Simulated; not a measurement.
# Transmission past a defect: Cr wire along [110], 5 atoms a period, Au and Au in place of neighbours Cr and Cr, part 3 of 5

Wanted: the relaxed defect and the transmission past it, beside the channels of the perfect wire.

DFT PBE, plane waves, PAW; relaxation of a wire's period (the session's first sound run).

So far. Step 2 (The relaxed wire): The cell's length comes to 2.847 Å with an absolute moment of 16.80 μB a cell. That is -29 % against the start, more than a small adjustment. 6 contacts a cell pass between under 1.1 and over 1.27 times the sum of covalent radii, so the wire has rearranged from the shape that names it. Step 3 (Bands of the perfect wire): At the computed energy nearest the Fermi level there are 5 spin-up and 3 spin-down channels.

## Step 4: Relaxation of the scattering region

This step: DFT PBE, plane waves, PAW; relaxation of a junction in a wire, ends held.

System of this step: Cr wire along [110], 5 atoms a period, Au and Au in place of neighbours Cr and Cr. The cell holds 35 atoms: 33 Cr and 2 Au. Its edges and angles: a = 9.650 Å, b = 8.815 Å, c = 19.927 Å, α = 90.0°, β = 90.0°, γ = 90.0°. Regions: held atoms, 20 atoms (20 Cr); free atoms, 15 atoms (13 Cr and 2 Au). Vacuum lies along a and b. The structure's axis is c.

15 atoms at the defect are free to relax, while 20 stay where the perfect wire has them, so that the ends still repeat as a lead. The cutoff is set under the files' recommended one to save time.

The input, input.yaml:

```yaml
crystal:
  lattice:
    - [9.65, 0.0, 0.0]
    - [0.0, 8.815, 0.0]
    - [0.0, 0.0, 19.9265482341]
  atoms:
    - { symbol: Cr, position: [0.455529715, 0.421395408, 0.0], spin: -2.34 }
    - { symbol: Cr, position: [0.25329273, 0.472997669, 0.071428571], spin: 3.39 }
    - { symbol: Cr, position: [0.54142626, 0.619932774, 0.071428571], spin: 2.66 }
    - { symbol: Cr, position: [0.661428206, 0.333021413, 0.071428571], spin: 2.85 }
    - { symbol: Cr, position: [0.735991483, 0.538416623, 0.0], spin: -2.73 }
    - { symbol: Cr, position: [0.455529715, 0.421395408, 0.142857143], spin: -2.34 }
    - { symbol: Cr, position: [0.25329273, 0.472997669, 0.214285714], spin: 3.39 }
    - { symbol: Cr, position: [0.54142626, 0.619932774, 0.214285714], spin: 2.66 }
    - { symbol: Cr, position: [0.661428206, 0.333021413, 0.214285714], spin: 2.85 }
    - { symbol: Cr, position: [0.735991483, 0.538416623, 0.142857143], spin: -2.73 }
    - { symbol: Cr, position: [0.455529715, 0.421395408, 0.285714286], spin: -2.34 }
    - { symbol: Cr, position: [0.25329273, 0.472997669, 0.357142857], spin: 3.39 }
    - { symbol: Au, position: [0.54142626, 0.619932774, 0.357142857] }
    - { symbol: Cr, position: [0.661428206, 0.333021413, 0.357142857], spin: 2.85 }
    - { symbol: Cr, position: [0.735991483, 0.538416623, 0.285714286], spin: -2.73 }
    - { symbol: Au, position: [0.455529715, 0.421395408, 0.428571429], spin: 0.2 }
    - { symbol: Cr, position: [0.25329273, 0.472997669, 0.5], spin: 3.39 }
    - { symbol: Cr, position: [0.54142626, 0.619932774, 0.5], spin: 2.66 }
    - { symbol: Cr, position: [0.661428206, 0.333021413, 0.5], spin: 2.85 }
    - { symbol: Cr, position: [0.735991483, 0.538416623, 0.428571429], spin: -2.73 }
    - { symbol: Cr, position: [0.455529715, 0.421395408, 0.571428571], spin: -2.34 }
    - { symbol: Cr, position: [0.25329273, 0.472997669, 0.642857143], spin: 3.39 }
    - { symbol: Cr, position: [0.54142626, 0.619932774, 0.642857143], spin: 2.66 }
    - { symbol: Cr, position: [0.661428206, 0.333021413, 0.642857143], spin: 2.85 }
    - { symbol: Cr, position: [0.735991483, 0.538416623, 0.571428571], spin: -2.73 }
    - { symbol: Cr, position: [0.455529715, 0.421395408, 0.714285714], spin: -2.34 }
    - { symbol: Cr, position: [0.25329273, 0.472997669, 0.785714286], spin: 3.39 }
    - { symbol: Cr, position: [0.54142626, 0.619932774, 0.785714286], spin: 2.66 }
    - { symbol: Cr, position: [0.661428206, 0.333021413, 0.785714286], spin: 2.85 }
    - { symbol: Cr, position: [0.735991483, 0.538416623, 0.714285714], spin: -2.73 }
    - { symbol: Cr, position: [0.455529715, 0.421395408, 0.857142857], spin: -2.34 }
    - { symbol: Cr, position: [0.25329273, 0.472997669, 0.928571429], spin: 3.39 }
    - { symbol: Cr, position: [0.54142626, 0.619932774, 0.928571429], spin: 2.66 }
    - { symbol: Cr, position: [0.661428206, 0.333021413, 0.928571429], spin: 2.85 }
    - { symbol: Cr, position: [0.735991483, 0.538416623, 0.857142857], spin: -2.73 }
magnetization:
  spin_polarized: true
kpoints:
  mp_grid: { grid: [1, 1, 1] }
scf:
  occupations: { method: fermi_dirac, width: 0.1 }
hamiltonian:
  xc: pbe
relax:
  constraints:
    - { sites: [0, 1, 2, 3, 4, 5, 6, 7, 8, 9, 25, 26, 27, 28, 29, 30, 31, 32, 33, 34] }
  f_tol: 0.07
  max_steps: 30
basis:
  ecutwfc: "340 eV"
```

Started as:

```sh
$ dft run input.yaml --threads 8 --pin off --max-ram 16384MiB --backend cpu --events-out ev --progress --plain --runs-dir out
```

Numbers of over 12 decimals in the logs are rounded to 6 here.

Log:

```text
[...]
Crystal: 35 atoms, lattice volume = 1695.047 Å³
Basis set: ecut = 340 eV, 24169 PW (Γ), exchange–correlation on 120×108×240 points (8 copies of the dense FFT grid, shifted against one another)
Bands: 356, of which v1, the nominal top of the filled ones, is band 250 counted from 1 (249 counted from 0)
Symmetry: 1 space group operations
[...]
k-points: 1
[...]
Starting moments: Σ|m| = 92.99 μB on 34 of 35 sites
[...]
SCF iter   1: F=—  HF=-137742.710854 eV  |F-HF|=—  |Δ(HF+E_count)|=         —  Δρ=3.81e-2 (↑3.59e-2 ↓3.81e-2)  dr2=1.47e2  dr2_m=8.90e-1  M=28.313 μB ∫|m|=86.411 μB  β_m=0.30  ethr=3.10e-3  ⟨swp⟩=7.0  Hψ=3083  notcnv=0
[...]
SCF iter  12: F=-137702.444113 eV  HF=-137702.444128 eV  |F-HF|=1.53e-5  |Δ(HF+E_count)|=   1.26e-5  Δρ=2.41e-5 (↑2.41e-5 ↓2.13e-5)  dr2=2.58e-5  dr2_m=4.24e-6  M=33.440 μB ∫|m|=113.061 μB  ethr=1.26e-8  ⟨swp⟩=2.0  Hψ=2109  notcnv=0
SCF 1 converged in 12 iterations: F = -137702.444113 eV  dr2 = 2.58e-5
[...]
relax step   1: F+E_penalty+E_count = -137702.44411253 eV  Δ(F+E_penalty+E_count) = +0.000e0 eV  max|allowed force component| = 5.905e0 eV/Å  Δτ_max = 0.0000 Å  (12 SCF iters, dr2 threshold 1.00e-4 eV, accepted)
[...]
SCF iter   7: F=-137704.190446 eV  HF=-137704.190450 eV  |F-HF|=3.50e-6  |Δ(HF+E_count)|=   1.63e-5  Δρ=1.18e-5 (↑1.18e-5 ↓1.10e-5)  dr2=8.44e-6  dr2_m=1.01e-6  M=33.560 μB ∫|m|=113.684 μB  ethr=4.52e-9  ⟨swp⟩=1.0  Hψ=1951  notcnv=0
SCF 2 converged in 7 iterations: F = -137704.190446 eV  dr2 = 8.44e-6
relax step   2: F+E_penalty+E_count = -137704.19044617 eV  Δ(F+E_penalty+E_count) = -1.746e0 eV  max|allowed force component| = 1.490e0 eV/Å  Δτ_max = 0.1938 Å  (7 SCF iters, dr2 threshold 1.00e-4 eV, accepted)
SCF iter   1: F=—  HF=-137704.575422 eV  |F-HF|=—  |Δ(HF+E_count)|=         —  Δρ=2.88e-3 (↑2.88e-3 ↓2.82e-3)  dr2=2.41e-1  dr2_m=7.55e-2  M=33.694 μB ∫|m|=114.458 μB  β_m=0.30  ethr=5.40e-4  ⟨swp⟩=3.0  Hψ=1987  notcnv=0  defer=27
[...]
SCF iter   7: F=-137704.570033 eV  HF=-137704.570043 eV  |F-HF|=1.05e-5  |Δ(HF+E_count)|=   1.46e-5  Δρ=1.67e-5 (↑1.27e-5 ↓1.67e-5)  dr2=1.46e-5  dr2_m=1.55e-6  M=33.674 μB ∫|m|=114.306 μB  ethr=3.83e-9  ⟨swp⟩=1.5  Hψ=1949  notcnv=0
SCF 3 converged in 7 iterations: F = -137704.570033 eV  dr2 = 1.46e-5
relax step   3: F+E_penalty+E_count = -137704.57003289 eV  Δ(F+E_penalty+E_count) = -3.796e-1 eV  max|allowed force component| = 2.228e-1 eV/Å  Δτ_max = 0.1631 Å  (7 SCF iters, dr2 threshold 1.00e-4 eV, accepted)
[...]
relax step   4: F+E_penalty+E_count = -137704.62535405 eV  Δ(F+E_penalty+E_count) = -5.532e-2 eV  max|allowed force component| = 1.907e-1 eV/Å  Δτ_max = 0.2000 Å  (10 SCF iters, accepted)
[...]
relax step   5: F+E_penalty+E_count = -137704.67912282 eV  Δ(F+E_penalty+E_count) = -5.377e-2 eV  max|allowed force component| = 2.308e-1 eV/Å  Δτ_max = 0.1932 Å  (10 SCF iters, accepted)
[...]
relax step   6: F+E_penalty+E_count = -137704.71790949 eV  Δ(F+E_penalty+E_count) = -3.879e-2 eV  max|allowed force component| = 1.654e-1 eV/Å  Δτ_max = 0.1949 Å  (6 SCF iters, dr2 threshold 3.90e-5 eV, accepted)
[...]
relax step   7: F+E_penalty+E_count = -137704.73330671 eV  Δ(F+E_penalty+E_count) = -1.540e-2 eV  max|allowed force component| = 6.802e-2 eV/Å  Δτ_max = 0.2000 Å  (8 SCF iters, dr2 threshold 1.40e-5 eV, accepted)
[...]
relax step   8: F+E_penalty+E_count = -137704.73330843 eV  Δ(F+E_penalty+E_count) = -1.715e-6 eV  max|allowed force component| = 6.807e-2 eV/Å  Δτ_max = 0.0000 Å  (4 SCF iters, accepted)
SCF iter   1: F=—  HF=-137704.725270 eV  |F-HF|=—  |Δ(HF+E_count)|=         —  Δρ=1.27e-3 (↑1.17e-3 ↓1.27e-3)  dr2=4.37e-2  dr2_m=1.36e-2  M=33.712 μB ∫|m|=114.703 μB  β_m=0.65  ethr=7.56e-5  ⟨swp⟩=4.0  Hψ=1947  notcnv=0  defer=28
[...]
SCF iter  10: F=-137704.740492 eV  HF=-137704.740492 eV  |F-HF|=6.64e-9  |Δ(HF+E_count)|=   3.04e-8  Δρ=5.61e-7 (↑4.16e-7 ↓5.61e-7)  dr2=1.55e-8  dr2_m=1.42e-9  M=33.730 μB ∫|m|=114.667 μB  ethr=7.97e-12  ⟨swp⟩=2.0  Hψ=1934  notcnv=0
SCF 9 converged in 10 iterations: F = -137704.740492 eV  dr2 = 1.55e-8
relax step   9: F+E_penalty+E_count = -137704.74049177 eV  Δ(F+E_penalty+E_count) = -7.183e-3 eV  max|allowed force component| = 4.685e-2 eV/Å  Δτ_max = 0.0882 Å  (10 SCF iters, accepted)
SCF converged after 10 iterations
Magnetization: 33.7298 μB (266.8649 up, 233.1351 down)
Absolute magnetization: 114.6749 μB (∫|ρ↑−ρ↓|, with the PAW one-centre terms)
[...]
Per-site moments (μB) at R_I (Å): [(-2.331604, 0.991357), (3.376137, 1.013899), (2.623725, 0.991357), (2.836945, 0.995289), (-2.718429, 0.995289), (-2.321052, 0.991357), (3.402269, 1.013899), (2.758189, 0.991357), (2.771985, 0.978503), (-2.717192, 0.995289), (-2.758042, 1.014780), (3.627924, 1.028895), (-0.010676, 1.109190), (3.109134, 0.986992), (-2.948286, 0.978503), (0.081707, 1.109170), (3.800817, 1.077412), (3.0 [...]
Free energy (F): -137704.740492 eV
[...]
Internal energy: -137703.714301 eV  (E = F + TS)
E sigma→0 (E₀):  -137704.227396 eV
Entropy (-TS):   -1.026191 eV (-29.320 meV/atom)
Fermi energy:    2.143386 eV
[...]
--- Forces (eV/Å), atoms counted from 1 ---
  atom   1  Cr     0.04717158    -0.01083700    -0.01335525
  atom   2  Cr     0.04595255     0.02182662     0.01171771
  atom   3  Cr     0.01533739     0.01745040    -0.03067336
  atom   4  Cr    -0.03149554     0.01724289     0.02060533
  atom   5  Cr    -0.06871823    -0.00406338    -0.00084835
  atom   6  Cr     0.02765394     0.00265099     0.04830132
  atom   7  Cr    -0.00650568    -0.06806884     0.12369680
  atom   8  Cr     0.05879715     0.07271941     0.38432085
  atom   9  Cr     0.00487370    -0.06275664    -0.03922199
  atom  10  Cr    -0.04780768    -0.04280857    -0.14671912
  atom  11  Cr    -0.01611824    -0.02066145    -0.02104949
  atom  12  Cr    -0.01878189    -0.02902886     0.02389489
  atom  13  Au     0.03481065     0.04684831     0.01483965
  atom  14  Cr     0.00223783     0.00097640    -0.03672101
  atom  15  Cr     0.00988915     0.00409430     0.01718911
  atom  16  Au    -0.02819385    -0.00113438     0.01385990
  atom  17  Cr     0.02889401     0.01202248    -0.04306652
  atom  18  Cr     0.03893577     0.00505892     0.01216151
  atom  19  Cr    -0.02338167     0.00268271     0.02192643
  atom  20  Cr     0.01221286     0.02808995     0.01335212
  atom  21  Cr    -0.01187801    -0.01793798     0.03743276
  atom  22  Cr     0.00071353    -0.00052737    -0.00519085
  atom  23  Cr    -0.03252185    -0.02684204    -0.01148134
  atom  24  Cr    -0.01715634     0.02021998    -0.02481279
  atom  25  Cr     0.02343679     0.00562051    -0.02983125
  atom  26  Cr     0.06608070     0.06478288    -0.16543206
  atom  27  Cr    -0.02122949    -0.05056577    -0.06307118
  atom  28  Cr     0.01023713     0.02777873    -0.13973580
  atom  29  Cr    -0.04158701     0.01869688     0.00317498
  atom  30  Cr    -0.04832715    -0.02677758     0.01361198
  atom  31  Cr     0.04278970     0.00165781    -0.00659647
  atom  32  Cr    -0.00644408    -0.00681648    -0.00801640
  atom  33  Cr     0.02266056     0.00392900     0.03269202
  atom  34  Cr    -0.03266156     0.02637891     0.00477200
  atom  35  Cr    -0.03980274    -0.03187979    -0.01170288
  max |Σ_I F_I| component: 7.40e-5 eV/Å
--- Relaxed structure (9 steps of the walk, 9 accepted, 0 SCFs on fresh bases) ---
  F+E_penalty+E_count = -137704.74049177 eV   max|allowed force component| = 4.685e-2 eV/Å
  atoms:
    - { symbol: Cr, position: [0.455530, 0.421395408, 0.0] }
    - { symbol: Cr, position: [0.25329273, 0.472997669, 0.071428571] }
    - { symbol: Cr, position: [0.54142626, 0.619932774, 0.071428571] }
    - { symbol: Cr, position: [0.661428206, 0.333021413, 0.071428571] }
    - { symbol: Cr, position: [0.735991483, 0.538416623, 0.0] }
    - { symbol: Cr, position: [0.455530, 0.421395408, 0.142857143] }
    - { symbol: Cr, position: [0.25329273, 0.472997669, 0.214286] }
    - { symbol: Cr, position: [0.54142626, 0.619932774, 0.214286] }
    - { symbol: Cr, position: [0.661428206, 0.333021413, 0.214286] }
    - { symbol: Cr, position: [0.735991483, 0.538416623, 0.142857143] }
    - { symbol: Cr, position: [0.455507, 0.413688, 0.286300] }
    - { symbol: Cr, position: [0.280826, 0.553129, 0.354910] }
    - { symbol: Au, position: [0.550318, 0.655034, 0.355780] }
    - { symbol: Cr, position: [0.681497, 0.331009, 0.356050] }
    - { symbol: Cr, position: [0.753784, 0.529706, 0.282113] }
    - { symbol: Au, position: [0.441977, 0.362139, 0.427012] }
    - { symbol: Cr, position: [0.223245, 0.448041, 0.501472] }
    - { symbol: Cr, position: [0.539973, 0.609653, 0.493412] }
    - { symbol: Cr, position: [0.679180, 0.327887, 0.501401] }
    - { symbol: Cr, position: [0.757403, 0.531666, 0.430780] }
    - { symbol: Cr, position: [0.454232, 0.413402, 0.568054] }
    - { symbol: Cr, position: [0.260651, 0.492976, 0.641501] }
    - { symbol: Cr, position: [0.544449, 0.619899, 0.639743] }
    - { symbol: Cr, position: [0.662191, 0.331854, 0.643168] }
    - { symbol: Cr, position: [0.736738, 0.535776, 0.571884] }
    - { symbol: Cr, position: [0.455530, 0.421395408, 0.714285714] }
    - { symbol: Cr, position: [0.25329273, 0.472997669, 0.785714286] }
    - { symbol: Cr, position: [0.54142626, 0.619932774, 0.785714286] }
    - { symbol: Cr, position: [0.661428206, 0.333021413, 0.785714286] }
    - { symbol: Cr, position: [0.735991483, 0.538416623, 0.714285714] }
    - { symbol: Cr, position: [0.455530, 0.421395408, 0.857142857] }
    - { symbol: Cr, position: [0.25329273, 0.472997669, 0.928571] }
    - { symbol: Cr, position: [0.54142626, 0.619932774, 0.928571] }
    - { symbol: Cr, position: [0.661428206, 0.333021413, 0.928571] }
    - { symbol: Cr, position: [0.735991483, 0.538416623, 0.857142857] }
```

The job ended after 97 s (8 threads of Arm Neoverse V2, shared host; peak memory 2.6 GiB).

Relaxation path:

| step | energy less that of the first step (eV) | largest force component (eV/Å) |
| --- | --- | --- |
| 1 | 0.0000 | 5.9051 |
| 2 | -1.7463 | 1.4902 |
| 3 | -2.1259 | 0.2228 |
| 4 | -2.1812 | 0.1907 |
| 5 | -2.2350 | 0.2308 |
| 6 | -2.2738 | 0.1654 |
| 7 | -2.2892 | 0.0680 |
| 8 | -2.2892 | 0.0681 |
| 9 | -2.2964 | 0.0468 |

The atoms that moved most (Å):

| atom | dx | dy | dz | length |
| --- | --- | --- | --- | --- |
| Cr12 | 0.266 | 0.706 | -0.044 | 0.756 |
| Au16 | -0.131 | -0.522 | -0.031 | 0.539 |
| Cr17 | -0.290 | -0.220 | 0.029 | 0.365 |
| Au13 | 0.086 | 0.309 | -0.027 | 0.322 |
| Cr20 | 0.207 | -0.060 | 0.044 | 0.219 |
| Cr15 | 0.172 | -0.077 | -0.072 | 0.201 |
| Cr14 | 0.194 | -0.018 | -0.022 | 0.196 |
| Cr22 | 0.071 | 0.176 | -0.027 | 0.192 |

Numbers from this step:

| Property | Result |
| --- | --- |
| energy at zero smearing | -137704.2274 eV |
| total moment | 33.73 μB |
| absolute moment | 114.7 μB |

Site moment by element, in μB:

| element | atoms | mean | spread (r.m.s.) | least | largest |
| --- | --- | --- | --- | --- | --- |
| Cr | 33 | 0.81 | 2.79 | -3.03 | 3.80 |
| Au | 2 | 0.04 | 0.05 | -0.01 | 0.08 |

The atoms farthest from the mean of their element:

| atom | x, y, z (Å) | site moment (μB) |
| --- | --- | --- |
| Cr20 | 7.31, 4.69, 8.58 | -3.03 |
| Cr15 | 7.27, 4.67, 5.62 | -2.95 |
| Cr11 | 4.40, 3.65, 5.70 | -2.76 |
| Cr30 | 7.10, 4.75, 14.23 | -2.73 |
| Cr35 | 7.10, 4.75, 17.08 | -2.72 |
| Cr5 | 7.10, 4.75, 0.00 | -2.72 |
| Cr10 | 7.10, 4.75, 2.85 | -2.72 |
| Cr25 | 7.11, 4.72, 11.40 | -2.70 |

The largest force component on a free atom ends at 0.047 eV/Å, under the limit of 0.07. The first Au ends nearest to Cr at 2.69 Å, Cr at 2.70 Å, Cr at 2.72 Å, Cr at 2.75 Å, Cr at 2.77 Å, Cr at 2.84 Å and Cr at 3.12 Å. 1 atom of the wire itself, hydrogen apart, moved by over 0.45 Å, up to 0.76 Å.

(Part 3 of 5 ends here.)

[Logs are printed without paths, hosts, clocks, repeated set-up lines and the standing remarks that a program may print on its own settings, such as how far it seeks lower states.]

[Hosts, paths, dates, database ids (printed as entryN), source tags and the programs' standing remarks are cut or masked in the printed files.]
